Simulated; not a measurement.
# LuSe (rocksalt): zero-pressure volume and bulk modulus with revPBE + D3(BJ)

One table from this session's results is given with a row withheld; the runs are named, their logs left out.

Computed with an electronic-structure code (DFT revPBE + D3(BJ), scalar-relativistic, plane waves, PAW, unless a step's input says otherwise).

1 further run of the same task is left out (for a known fault of the program).

## The system as given

It takes space group Fm-3m (No. 225, cubic). Conventional cell: a = 5.576 Å, b = 5.576 Å, c = 5.576 Å, α = 90.00°, β = 90.00°, γ = 90.00°. Lu (site symmetry m-3m) is surrounded by 6 Se at 2.79 Å. Around Se (site symmetry m-3m) lie 6 Lu at 2.79 Å.

Coordinates:

```xyz
2
Lattice="0.0000 2.7880 2.7880 2.7880 0.0000 2.7880 2.7880 2.7880 0.0000" Properties=species:S:1:pos:R:3 pbc="T T T"
Lu    2.7880    2.7880    2.7880
Se    0.0000    0.0000    0.0000
```

An earlier run on this cell at PBE gave 3.12 GPa at 21.671 Å³/atom (8×8×8 mesh), no gap. The cell is compressed at this level.

Set-up of the first run:

Input file input.yaml:

```yaml
crystal:
  lattice:
    - [0.0, 2.7880013778, 2.7880013778]
    - [2.7880013778, 0.0, 2.7880013778]
    - [2.7880013778, 2.7880013778, 0.0]
  atoms:
    - { symbol: Lu, position: [0.5, 0.5, 0.5] }
    - { symbol: Se, position: [0.0, 0.0, 0.0] }
basis:
  ecutwfc: 420
  ecutrho_ratio: 4
kpoints:
  mp_grid: { grid: [8, 8, 8] }
hamiltonian:
  xc: revpbe
  dispersion: d3bj
scf:
  occupations: { method: gaussian, width: 0.05 }
output:
  forces: true
  stress: true
  eigenvalues: true
```

Command:

```
> dft run input.yaml --threads 4 --pin off --max-ram 6144MiB --backend cpu --events-out ev --progress --plain --runs-dir out
```

Among the steps run: At the given cell; Stepping to 21.461 Å³/atom; Stepping to 21.324 Å³/atom; Volume × 0.98 of the new zero; Volume × 1.02 of the new zero; Volume × 0.96 of the new zero; Volume × 1.04 of the new zero.

One table of the session follows, with a row left open; its other results are not shown here.

It belongs to the step «Energy and pressure against volume». 

| volume (Å³/atom) | energy (meV/atom) | pressure (GPa) |
| --- | --- | --- |
| 20.471 | 10.69 | 4.16 |
| 20.898 | 2.58 | 1.97 |
| 21.324 | 0.00 | 0.00 |
| 21.751 | ? | ? |
| 22.177 | 9.27 | -3.36 |

Estimate the missing values for volume (Å³/atom) = 21.751.

Worked estimate for «energy (meV/atom)». A straight line through the neighbours (21.324, 0.00) and (22.177, 9.27) gives 0.00 + (9.27 − 0.00) × (21.751 − 21.324) / (22.177 − 21.324) = 4.64; a parabola fitted to 3 rows on both sides gives 2.23.

**Answer.** energy (meV/atom): 2.41; pressure (GPa): -1.77. In «energy (meV/atom)» the line misses by +2.23 and the parabola by -0.18.

Time and hardware: 8 of the runs behind this (inputs of 2 atoms) took 0.94 to 1.3 s of wall time each (median 1.1 s), on 4 threads of Arm Neoverse V1. Among them: PBE single point, 0.94 s. The hosts were shared, so the times are rough. The program was a development build.
